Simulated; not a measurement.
Simulated. Plane-wave DFT: natural occupations of the f shells on orthogonalised atomic orbitals at the end of the run, rising, by spin; atoms or cell relaxed as the task says.

```
cell
1.0
     2.4216    4.1944   -3.9044
     2.4216   -4.1944   -3.9044
    -4.8433    0.0000   -3.9044
Gd Co
3 15
Direct
  0.3333 0.3333 0.3333
  0.0000 0.0000 0.0000
  0.6667 0.6667 0.6667
  0.0000 0.3333 0.6667
  0.6667 0.0000 0.3333
  0.3333 0.6667 0.0000
  0.0000 0.6667 0.3333
  0.6667 0.3333 0.0000
  0.3333 0.0000 0.6667
  0.6667 0.6667 0.1667
  0.3333 0.3333 0.8333
  0.0000 0.0000 0.5000
  0.8333 0.3333 0.3333
  0.5000 0.0000 0.0000
  0.1667 0.6667 0.6667
  0.6667 0.1667 0.6667
  0.3333 0.8333 0.3333
  0.0000 0.5000 0.0000
```

Starting moments (μB): Gd number 1 7.79, Gd number 2 7.79, Gd number 3 7.79, Co number 1 -1.64, Co number 2 -1.64, Co number 3 -1.64, Co number 4 -1.64, Co number 5 -1.64, Co number 6 -1.64, Co number 7 -1.68, Co number 8 -1.68, Co number 9 -1.68, Co number 10 -1.68, Co number 11 -1.68, Co number 12 -1.68, Co number 13 -1.68, Co number 14 -1.68, Co number 15 -1.68; others 0.

cell charge: 0 e
spin: collinear
scf start: atoms
lower state search: off
functional: PBEsol
wave cutoff: 420 eV
k mesh: 4, 4, 4
k shift: 0.5, 0.5, 0.5 mesh steps
gaussian smearing: 0.05 eV
task: single point

Results:

```csv
shell atom,shell element,shell spin,shell occupation 1 (e),shell occupation 2 (e),shell occupation 3 (e),shell occupation 4 (e),shell occupation 5 (e),shell occupation 6 (e),shell occupation 7 (e)
1,Gd,up,0.99,1,1,1,1,1,1
1,Gd,down,0.01,0.01,0.01,0.01,0.02,0.02,0.03
2,Gd,up,0.99,1,1,1,1,1,1
2,Gd,down,0.01,0.01,0.01,0.01,0.02,0.02,0.03
3,Gd,up,0.99,1,1,1,1,1,1
3,Gd,down,0.01,0.01,0.01,0.01,0.02,0.02,0.03
```

Caveats: Gd without a U keeps its half-filled shell, but its 4f levels lie too near the Fermi level; occupations loosely converged; open f or d shells may hold a state above the lowest.

Wall time of the runs: PBEsol single point (18 atoms), 23 s; PBEsol cell relaxation (2 runs, 6 atoms), 29 to 31 s each. They ran on 8 threads of Arm Neoverse V2. Launch command: `dft run input.yaml --threads 8 --pin off --max-ram 14336MiB --backend cpu --events-out ev --progress --plain --runs-dir out`. This isn't a like-for-like benchmark. The hosts were shared, so the times are rough. The program was a development build.
